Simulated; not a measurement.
## YSn3 (AuCu3-type structure)

Level of theory: DFT, HSE06, scalar-relativistic, no spin polarisation; plane waves to 420 eV with PAW datasets, Γ-centred 6×6×6 mesh, 0.05 eV Gaussian smearing. The datasets are the program's generated set soft_2.

```
CELL_PARAMETERS angstrom
4.69124 0.00000 0.00000
0.00000 4.69124 0.00000
0.00000 0.00000 4.69124
ATOMIC_POSITIONS crystal
Y 0.00000 0.00000 0.00000
Sn 0.00000 0.50000 0.50000
Sn 0.50000 0.50000 0.00000
Sn 0.50000 0.00000 0.50000
```

The compound is reported in the structure type of the start.

The volume is at zero pressure for this level.

The cell has space group Pm-3m (read at 0.01 Å). In it the stress is 0.02, 0.02, 0.02, 0.00, 0.00, 0.00 GPa and the largest force component 0.000 eV/Å. Each change below starts from this cell, without further relaxation. Stress is in GPa, positive in compression, in the order xx, yy, zz, yz, xz, xy; energies are counted from the cell above and are free energies with the smearing's entropy, which match forces and stress in a metal.

Q: One atom was moved along a Cartesian axis, and these forces appeared. Which atom, and about how far?
| atom | Fx (eV/Å) | Fy | Fz |
| --- | --- | --- | --- |
| Y1 | 0.000 | -0.535 | 0.000 |
| Sn2 | 0.000 | 0.312 | 0.000 |
| Sn3 | 0.000 | 0.312 | 0.000 |
| Sn4 | 0.000 | -0.089 | 0.000 |

A: Atom 1 (Y) is moved by 0.12 Å along y; the energy changes by 31.9 meV per cell.

Q: What stress follows from an engineering strain of 1 % in zz, atoms carried along?

A: -0.63, -0.63, -0.53, 0.00, 0.00, 0.00 GPa; the energy changes by 1.2 meV per cell.
The stress across the strain changes more than along it (C12 over C11 with clamped atoms), which a stable cubic crystal can't show: the cell is unstable or the mesh too coarse.
The change of the stress over the strain gives a clamped-atom stiffness of about 55 GPa for this component, a secant value that lies under the elastic constant in tension and over it in compression, by several per cent for each per cent of strain.

Pressures of hybrids are less tightly converged. For a metal under a hybrid functional this mesh is coarse.

The restoring force on Y is shared mainly by Sn2 and Sn3, whose contacts with Y have a component along the displacement. Sn4 lies in the plane perpendicular to it, so its contacts are sheared rather than stretched, and it responds weakly and with the opposite sign. The cage of Sn therefore holds Y against this displacement, but that says nothing about resistance to a tetragonal shear.

The anomalous elastic response can't come from clamping the atoms, because every site remains an inversion centre under the axial strain and internal relaxation is forbidden by symmetry. Nor does the energy rise of 1.2 meV rule out a shear instability, since uniaxial strain also changes the volume. As the compound is known in this cubic structure, the inverted order of the stiffnesses is probably numerical: strain splits degenerate bands and shifts electrons between Fermi-surface sheets, a redistribution that sparse sampling renders poorly. The results thus support a local restoring force on Y, but not a genuine lattice softening.

Timing: 3 timed runs behind this (HSE06 single point; inputs of 4 atoms) took 66 s to 7.2 min of wall time each, on 8 threads of Arm Neoverse N1. Launch command: `dft run input.yaml --threads 8 --pin off --max-ram 14336MiB --backend cpu --events-out ev --progress --plain --runs-dir out`. The hosts were shared, and the program was a development build.
